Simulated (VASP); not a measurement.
## A VASP 6.6.1 single-point calculation on GeSe

INCAR

```
LREAL = .FALSE.
IBRION = -1
LASPH = .TRUE.
NSW = 0
NBANDS = 17
METAGGA = SCAN
LCHARG = .FALSE.
ISIF = 2
PREC = Low
LWAVE = .FALSE.
EDIFF = 1E-7
ISMEAR = -1
ENCUT = 520
NELM = 55
SIGMA = 0.02
```

KPOINTS

```
KPOINTS created by Atomic Simulation Environment
0
Gamma
8 8 8
0 0 0
```

POSCAR

```
Ge Se
 1.0000000000000000
     0.0000000000000000    2.8671083763000000    2.8671083763000000
     2.8671083763000000    0.0000000000000000    2.8671083763000000
     2.8671083763000000    2.8671083763000000    0.0000000000000000
 Ge  Se
   1   1
Cartesian
  0.0000000000000000  0.0000000000000000  0.0000000000000000
  2.8671083763000000  2.8671083763000000  2.8671083763000000
```

The recommended PBE PAW datasets give the neutral cell 20 valence electrons.

Command

```
mpirun -np 1 vasp_std
```

Question: How does this run end, and what does it give?

Answer: It converged. Results: gap between bands v and c on the k mesh 0.17 eV; least direct gap on the k mesh 0.17 eV; pressure -3.5 GPa. Band v is the last that the valence electrons fill when counted band by band, and c is the next.

OSZICAR

```
N       E                     dE             d eps       ncg     rms          rms(c)
DAV:   1     0.862105070256E+02    0.86211E+02   -0.10193E+04  1071   0.244E+03
DAV:   2    -0.273928559634E+02   -0.11360E+03   -0.10854E+03  1098   0.464E+02
DAV:   3    -0.416930922011E+02   -0.14300E+02   -0.14204E+02  1137   0.104E+02
DAV:   4    -0.420628759249E+02   -0.36978E+00   -0.36957E+00  1186   0.168E+01
DAV:   5    -0.420678864423E+02   -0.50105E-02   -0.50103E-02  1201   0.234E+00    0.265E+00
DAV:   6    -0.394525642979E+02    0.26153E+01   -0.53308E-01  1259   0.787E+00    0.186E+00
DAV:   7    -0.394513325699E+02    0.12317E-02   -0.11093E-01  1097   0.299E+00    0.941E-01
DAV:   8    -0.394545467376E+02   -0.32142E-02   -0.13140E-02  1144   0.121E+00    0.151E-01
DAV:   9    -0.394548320765E+02   -0.28534E-03   -0.92494E-04  1262   0.291E-01    0.744E-02
DAV:  10    -0.394549566724E+02   -0.12460E-03   -0.19313E-04  1305   0.153E-01    0.207E-02
DAV:  11    -0.394549824746E+02   -0.25802E-04   -0.54041E-05  1065   0.818E-02    0.101E-02
DAV:  12    -0.394550620533E+02   -0.79579E-04   -0.23666E-05  1289   0.480E-02    0.434E-03
DAV:  13    -0.394550700394E+02   -0.79861E-05   -0.49519E-06  1173   0.140E-02    0.962E-04
DAV:  14    -0.394550715333E+02   -0.14939E-05   -0.21355E-07  1201   0.406E-03    0.608E-04
DAV:  15    -0.394550717753E+02   -0.24202E-06   -0.34658E-08   665   0.185E-03    0.206E-04
DAV:  16    -0.394550714360E+02    0.33937E-06   -0.73187E-09   564   0.917E-04    0.832E-05
DAV:  17    -0.394550713060E+02    0.12998E-06   -0.10458E-09   532   0.379E-04    0.636E-05
DAV:  18    -0.394550712878E+02    0.18221E-07   -0.15731E-10   526   0.177E-04
   1 F= -.39455071E+02 E0= -.39455050E+02  d E =-.434491E-04
```

On sound settings PBE gives a gap of 0.06 eV on its mesh and a pressure of -1.9 GPa for the intended cell.

The VASP run behind this (2 atoms in its input) took 21 s on one MPI rank of Intel Xeon 6975P-C. The host was shared with other jobs, which can slow a run.
